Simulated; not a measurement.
# LaAs: a single-point run

The task is a single-point run on LaAs. The structure is shown as the input types it. The cell is built on a prototype (zincblende) and needn't be the phase found in nature.

Method: density functional or hybrid calculation with the settings of its input, plane waves (as first typed).

3 further runs of the same task are left out: 1 for a known fault of the program, 1 that didn't finish, 1 set aside as unsound or not needed.

### 1 The starting structure

Symmetry: F-43m, No. 216, cubic system. Conventional cell: a = 6.800 Å, b = 6.800 Å, c = 6.800 Å, α = 90.00°, β = 90.00°, γ = 90.00°. La (site symmetry -43m) has 4 As at 2.94 Å as nearest neighbours. As (site symmetry -43m) is surrounded by 4 La at 2.94 Å.

Structure file:

```xyz
2
Lattice="0.0000 3.4001 3.4001 3.4001 0.0000 3.4001 3.4001 3.4001 0.0000" Properties=species:S:1:pos:R:3 pbc="T T T"
La    0.0000    0.0000    0.0000
As    1.7001    1.7001    1.7001
```

### 2 The run

File input.yaml:

```yaml
crystal:
  lattice:
    - [0.0, 3.4001315601, 3.4001315601]
    - [3.4001315601, 0.0, 3.4001315601]
    - [3.4001315601, 3.4001315601, 0.0]
  atoms:
    - { symbol: La, position: [0.0, 0.0, 0.0] }
    - { symbol: As, position: [0.25, 0.25, 0.25] }
kpoints:
  mp_grid: { grid: [4, 4, 4] }
hamiltonian:
  xc: r2scan
scf:
  occupations: { method: fixed }
  n_extra_bands: 4
  mixing: { beta: 0.005 }
  max_iter: 84
output:
  forces: true
  stress: true
  eigenvalues: true
```

The run is started by

```sh
$ dft run input.yaml --threads 4 --pin off --max-ram 3686MiB --backend cpu --events-out ev --progress --plain --runs-dir out
```

What happens when this is run?

The run converged and reported no error. That alone doesn't make the input a sound one.

In the input, scf.mixing.beta is 0.005. The risk: mixing too weak. Here it converged all the same; such a setting changes the road, not the converged state.

The test: delete scf.mixing.beta (the default then holds).

Run times: of two timed runs behind this (inputs of 2 atoms), the shorter took 11 s of wall time and the longer 12 s, on 4 threads (processor not recorded). Among them: r2SCAN single point, 12 s. The program was a development build.
